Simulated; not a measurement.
This input for MnO₂ in the CdI2-type structure was spoiled on purpose:

```yaml
crystal:
  lattice:
    - [2.920300336614, 0.0, 0.0]
    - [-1.460150168307, 2.529054278188, 0.0]
    - [0.0, 0.0, 5.5070216066]
  atoms:
    - { symbol: Mn, position: [0.0, 0.0, 0.0], spin: 2.0 }
    - { symbol: O, position: [0.3333333333333, 0.6666666666667, 0.1728657965] }
    - { symbol: O, position: [0.6666666666667, 0.3333333333333, 0.8271342035] }
basis:
  ecutwfc: 420
  ecutrho_ratio: 4
kpoints:
  mp_grid: { grid: [10, 10, 6] }
hamiltonian:
  xc: pbe
  hubbard: { sites: [{ species: Mn, l: d, u_eff: 3.9 }] }
scf:
  occupations: { method: gaussian, width: 0.05 }
  max_iter: 80
output:
  forces: true
  stress: true
```

Launched as:
```sh
dft run input.yaml --threads 2 --pin off --max-ram 2662MiB --backend cpu --events-out ev --progress --plain --runs-dir out
```

What is wrong with it?

A moment without spin polarisation. Against the sound input: magnetization: {"spin_polarized": true} → null; crystal.atoms[0].spin: 2.0 (the cap on iterations is only a precaution).

What the program printed:

```
Error: inconsistent input (magnetization.spin_polarized): false but per-atom `spin:`, `per_species`, `initial_magnetization`, `magnetic_field`, or `spin_locking` is set
```

The input was refused before any iteration. Cost: 0.02 s on 2 threads of Arm Neoverse V2 (shared host), peak memory 0.031 GiB. The run before the change (PBE+U (U_eff = 3.9 eV on Mn 3d), 420 eV, 10×10×6 mesh) gave:

| run | P (GPa) | gap on the mesh (eV) | cell moment (μB) | largest force component (eV/Å) |
| --- | --- | --- | --- | --- |
| sound | 0.0 | 1.84 | 3.00 | 0.000 |

This is a trial structure; measured cells of the compound in the Crystallography Open Database are in space groups Pnma, I4/m, P42/mnm.

Of that run: Open d and f shells can converge to several self-consistent states; this is the one that the run reached. The structure is built of weakly bound layers, and this functional has no dispersion term, so their spacing and all that hangs on it (volume, the soft elastic constants, low modes, dielectric constants) are poorly given. The moments were started parallel, and the real magnetic order may be another.
